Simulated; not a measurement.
A ZrTi2Mo7F10 cell: elements on a rock salt lattice, relaxed.

```yaml
crystal:
  lattice:
    - [2.74846, 2.31740, 5.29759]
    - [-2.25532, -2.40367, 5.09415]
    - [7.21516, -4.32885, 3.01093]
  atoms:
    - { symbol: F, position: [0.70102, 0.87567, 0.61491] }
    - { symbol: F, position: [0.76181, 0.20499, 0.93216] }
    - { symbol: F, position: [0.22912, 0.08762, 0.81402] }
    - { symbol: F, position: [0.67019, 0.61627, 0.83386] }
    - { symbol: F, position: [0.39591, 0.88999, 0.06268] }
    - { symbol: F, position: [0.01722, 0.31696, 0.53400] }
    - { symbol: F, position: [0.99638, 0.73883, 0.32092] }
    - { symbol: F, position: [0.51548, 0.06921, 0.41199] }
    - { symbol: F, position: [0.91697, 0.20077, 0.19154] }
    - { symbol: F, position: [0.29642, 0.28127, 0.20497] }
    - { symbol: Ti, position: [0.66114, 0.97695, 0.84167] }
    - { symbol: Ti, position: [0.64872, 0.53128, 0.62306] }
    - { symbol: Zr, position: [0.91698, 0.06173, 0.43499] }
    - { symbol: Mo, position: [0.23388, 0.91473, 0.59625] }
    - { symbol: Mo, position: [0.21745, 0.46325, 0.80278] }
    - { symbol: Mo, position: [0.00728, 0.85392, 0.94672] }
    - { symbol: Mo, position: [0.53215, 0.86327, 0.23422] }
    - { symbol: Mo, position: [0.42711, 0.55761, 0.44129] }
    - { symbol: Mo, position: [0.39769, 0.45204, 0.97020] }
    - { symbol: Mo, position: [0.91937, 0.55124, 0.19046] }
```

The calculation used an electronic-structure code, DFT PBE, scalar-relativistic, plane waves, PAW.

Settings: cutoff 420 eV, Γ-centred mesh 6×6×4 on the computed 20-atom cell, Gaussian smearing of 0.10 eV; no spin polarisation.

**Question.** Describe its local order.

**Answer.** Counting as bonded all pairs within 1.2 times the summed covalent radii, but none from a metal cation to another cation:

```
atom → neighbour mean count mean length (Å) spread (Å)
          F → Mo        1.50             2.21        0.12
          F → Ti        0.70             2.12        0.06
          F → Zr        0.50             2.28        0.20
          Mo → F        2.14             2.21        0.12
          Ti → F        3.50             2.12        0.06
          Zr → F        5.00             2.28        0.20
```

Angles between all pairs of such bonds at an atom (mean ± spread): 111 ± 26° at F, 90 ± 27° at Mo, 99 ± 30° at Ti, 100 ± 32° at Zr.

**Question.** Does it have a gap?

**Answer.** It has no gap on the mesh. Levels at Γ next to the Fermi level (eV from it): -1.24, -1.13, -0.97, -0.56, -0.38, -0.20, 0.30, 0.55, 0.68, 0.84, 0.95, 1.05. It lies 1.36 eV/atom below the elements' standard states (static lattices, no corrections for gases).

The final mesh leaves forces up to 0.14 eV/Å and stresses up to 3.0 GPa: the relaxation ran on a coarser mesh, so the cell's shape, its bonds and its energy belong partly to that mesh.

The relaxation stopped before its thresholds.

Spin polarisation was left out, and a magnetic state may lie lower.

Cost: 2 runs of about 23 core-minutes in all (earlier runs that led there not counted), on Intel Xeon 6975P-C (Granite Rapids) (shared hosts).